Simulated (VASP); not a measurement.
Results of a VASP single-point calculation on CaS (rocksalt)

POSCAR

```
Ca S
 1.0000000000000000
     0.0000000000000000    2.8479451032394798    2.8479451032394798
     2.8479451032394798    0.0000000000000000    2.8479451032394798
     2.8479451032394798    2.8479451032394798    0.0000000000000000
 Ca  S
   1   1
Cartesian
  0.0000000000000000 -0.0000000000000000 -0.0000000000000000
  2.8479451032394798  2.8479451032394798  2.8479451032394798
```

The gap between bands v and c is 3.40 eV. The least direct gap is 4.31 eV.

Band v is the last that the valence electrons fill when counted band by band, and c is the next. Levels in eV from the top of v:

```
point    v−1      v     c   c+1
    Γ   0.00   0.00  5.17  5.48
    X  -0.91  -0.91  3.40  7.11
    W  -1.96  -1.68  6.15  6.15
    K  -2.03  -1.11  4.84  7.89
    L  -1.22  -1.22  6.18  7.66
```

Problem. Which of these levels of theory gave these results?
A. LDA
B. PBE
C. PBE0
D. HSE06
E. r²SCAN
F. PBEsol
G. PBE with spin–orbit coupling

Solution. D.

The INCAR was:

```
HFSCREEN = 0.2079
LCHARG = .FALSE.
SIGMA = 0.01
AEXX = 0.25
ISIF = 2
ISTART = 1
LWAVE = .FALSE.
LASPH = .TRUE.
IBRION = -1
PRECFOCK = Fast
PREC = Accurate
ENCUT = 520
LREAL = .FALSE.
NSW = 0
NELM = 120
GGA = PE
NBANDS = 15
ISMEAR = 0
LHFCALC = .TRUE.
ALGO = Normal
EDIFF = 1E-7
```

The HSE06 single point behind this (2 atoms in its input) needed 42 min of wall time on one MPI rank of Intel Xeon Platinum 8488C. Launch command: `mpirun -np 1 vasp_std`. The host was shared with other jobs.
